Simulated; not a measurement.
An input:

```yaml
crystal:
  lattice:
    - [2.5709734941, 0.0, 0.0]
    - [-1.285486747, 2.2265283583, 0.0]
    - [0.0, 0.0, 4.7361908757]
  atoms:
    - { symbol: Zn, position: [0.3333333333, 0.6666666667, 0.25] }
    - { symbol: Zn, position: [0.6666666667, 0.3333333333, 0.75] }
hamiltonian:
  xc: lda
  pseudopotentials:
    kind: paw
    paw:
      Zn: "pseudopotentials/Zn.paw"
basis:
  ecutwfc: 420
  fft_grid_basis: typed
kpoints:
  mp_grid: { grid: [14, 14, 7], shift: [0, 0, 0] }
magnetization:
  spin_polarized: false
scf:
  occupations: { method: methfessel_paxton, width: 0.6 }
  lower_state_search: "off"
output:
  stress: true
```

and its output:

```
Warning: the record states the generating functional pbe (its physics header spells it `PBE`), which answers neither for hamiltonian.xc's functional nor for the lda family's — results may be inconsistent (PPs are generated against a specific XC)
Engine: dft, x86_64-unknown-linux-gnu
Pseudopotentials: kind: paw
Pseudopotential: Zn, paw, valence charge 12, recommended cutoff 420 eV (normal) 
Functional definition: SPW92
  exchange = slater_x
  correlation = pw_c
Crystal: 2 atoms, lattice volume = 27.112 Å³
Basis set: ecut = 420 eV, 525 PW (Γ)
Bands: 16, of which v1, the nominal top of the filled ones, is band 12 counted from 1 (11 counted from 0)
Symmetry: 24 space group operations
Space group: P63/mmc (ITA 194), of the structure as read, at distance tolerance 3.0e-5 Å
k-points: 96 of 1372
Non-local potential: Zn, projectors of the file, l = 0: 2, l = 1: 2, l = 2: 3, l = 3: 1
PAW form: soft (Blöchl's): semilocal exchange-correlation on the pseudo side does not see the compensation charge
PAW frozen core: Zn, regenerated for the run's functional, and the local potential with it (the file was generated under x = pbe(κ = 0.804, μ = 0.2195149727645171), c = pbe(β = 0.06672455060314922))
PAW one-centre angular grid: Zn, 590 points (default); XC on 64 Gauss nodes
Initial density: superposition of atomic densities (neutral atoms: chi_scale 0, normalization atom), corrected by the library's trained network
Initial wavefunctions: pseudopotential atomic-orbital guess
Functional: x = slater, c = lda
SCF iter   1: F=—  HF=-6492.507692 eV  |F-HF|=—  |Δ(HF+E_count)|=         —  Δρ=6.11e-3  dr2=3.66e-3  ethr=1.77e-3  ⟨swp⟩=4.7  Hψ=6781  notcnv=0
SCF iter   2: F=—  HF=-6492.507239 eV  |F-HF|=—  |Δ(HF+E_count)|=   4.54e-4  S|Δr|=    0.00e0  Δρ=1.59e-3  dr2=4.03e-4  ethr=1.52e-5  ⟨swp⟩=2.1  Hψ=3359  notcnv=0
SCF iter   3: F=—  HF=-6492.507050 eV  |F-HF|=—  |Δ(HF+E_count)|=   1.89e-4  S|Δr|=    0.00e0  Δρ=1.36e-3  dr2=1.72e-4  ethr=1.68e-6  ⟨swp⟩=2.0  Hψ=2641  notcnv=0
SCF iter   4: F=—  HF=-6492.507038 eV  |F-HF|=—  |Δ(HF+E_count)|=   1.19e-5  S|Δr|=    0.00e0  Δρ=3.19e-4  dr2=9.97e-6  ethr=7.18e-7  ⟨swp⟩=1.0  Hψ=1536  notcnv=0
SCF iter   5: F=—  HF=-6492.507039 eV  |F-HF|=—  |Δ(HF+E_count)|=   6.57e-7  S|Δr|=    0.00e0  Δρ=4.63e-5  dr2=2.68e-7  ethr=4.15e-8  ⟨swp⟩=1.0  Hψ=1536  notcnv=0
SCF iter   6: F=-6492.507039 eV  HF=-6492.507039 eV  |F-HF|=4.37e-10  |Δ(HF+E_count)|=   8.14e-8  S|Δr|=    0.00e0  Δρ=5.17e-6  dr2=2.81e-9  ethr=4.17e-10  ⟨swp⟩=4.3  Hψ=5634  notcnv=0
SCF 1 converged in 6 iterations: F = -6492.507039 eV  dr2 = 2.81e-9
SCF converged after 6 iterations
Stability not checked: this state was not tested for a lower state beside it, because cold or Methfessel-Paxton smearing, or corrected tetrahedra, fill the levels in a way that the test cannot read (fill_not_monotonic; see scf.lower_state_search)
Free energy (F): -6492.507039 eV
Harris-Foulkes:  -6492.507039 eV  (|F-HF|=4.37e-10)
Internal energy: -6492.506466 eV  (E = F + TS)
E sigma→0 (E₀):  -6492.506896 eV
Entropy (-TS):   -0.000572 eV (-0.286 meV/atom)
Fermi energy:    12.438272 eV
--- Per-component energies (eV) ---
  E_band       = 122.741406
  E_kinetic    = 265.363669
  E_local      = -2929.123247  (includes V_loc(G=0)·N_el)
  E_nonlocal   = 1225.345465
  E_hartree    = 1227.469019
  E_xc         = -273.933631
  E_vxc        = -110.604432  (∫ρ·V_xc dr)
  E_paw        = -3504.812152  (= ΣΔE_a)
  E_vpaw       = -783.177565  (= ΣTr[D̂ρ^β])
  E_aug_tail   = -0.000755  (compensation charges beyond the density's cutoff)
  E_ewald      = -2505.929118
  E_core_change = 3.114283  (= ΣΔE_core)
  E_smearing   = -0.000572  (= −TS)
  E_closure    = -0.000000  (closes the sum)
  Σ components = -6492.507039   (vs F -6492.507039, Δ=0.00e0)
--- Stress (GPa, compression-positive) ---
        0.296276      -0.000000       0.000000
       -0.000000       0.296276       0.000000
        0.000000       0.000000      -0.613702
  P = ⅓ Tr σ = -0.0071 GPa (-0.071 kbar)
```

Command:

```sh
dft run input.yaml --threads 2 --pin off --max-ram 5120MiB --backend cpu --events-out ev --progress --plain --runs-dir out
```

On 2 threads of Intel(R) Xeon(R) Platinum 8488C (Sapphire Rapids) (shared host) this took about 0.77 s of wall time and 1.3 s of CPU time, with 0.45 GiB at the peak.
